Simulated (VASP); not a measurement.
Here is a VASP 6.6.1 calculation.

The input INCAR:

```
  ALGO = Normal
  EDIFF = 1E-6
  EDIFFG = -0.01
  ENCUT = 600
  GGA = PE
  IBRION = 2
  ISIF = 3
  ISMEAR = 0
  KPAR = 4
  LASPH = True
  LATTICE_CONSTRAINTS = .FALSE. .FALSE. .TRUE.
  LCHARG = False
  LREAL = False
  LWAVE = False
  NELM = 100
  NSW = 60
  PREC = Accurate
  SIGMA = 0.02
```

The input KPOINTS:

```
k-points
0
Gamma
  6 5 6
```

Contents of POSCAR:

```
AlP
1.0
    3.8492788677      0.0000000000      0.0000000000
    0.0000000000      5.4437023800      0.0000000000
    0.0000000000      0.0000000000      3.8949514846
Al P
2 2
Direct
    0.0000000000      0.0000000000      0.0000000000
    0.5000000000      0.5000000000      0.5000000000
    0.0000000000      0.2500000000      0.5000000000
    0.5000000000      0.7500000000      0.0000000000
```

Potentials or basis: VASP PAW PBE potentials, release 64 (Al, P).

Command:

```console
$ cat potpaw_PBE.64/Al/POTCAR potpaw_PBE.64/P/POTCAR > POTCAR
$ mpirun -np 4 vasp_std > vasp.out
```

Problem. Predict the space group after relaxing (to 0.05 Å).

Solution. Imm2 (No. 44).

Problem. What does it give for the band gap on the k mesh?

Solution. 1.48 eV.

Problem. Estimate the relaxed volume.

Solution. 20.54 Å³/atom.

The path:
```tsv
step	energy change (eV)	largest force (eV/Å)	pressure (GPa)	volume (Å³)
1	0.0000	0.1008	1.96	81.62
2	-0.0026	0.0423	1.50	82.02
3	-0.0030	0.0126	1.27	82.22
4	-0.0030	0.0146	1.28	82.21
5	-0.0030	0.0081	1.34	82.16
```

Caveat: an odd mesh through Γ misses points on the zone boundary, where band edges often lie. As with any semilocal functional, this PBE gap is likely too small.

Run time: the PBE cell relaxation behind this (4 atoms in its input) took 16 s (wall time) on 4 MPI ranks of Intel Xeon 6975P-C (Granite Rapids). The host was shared with other jobs.
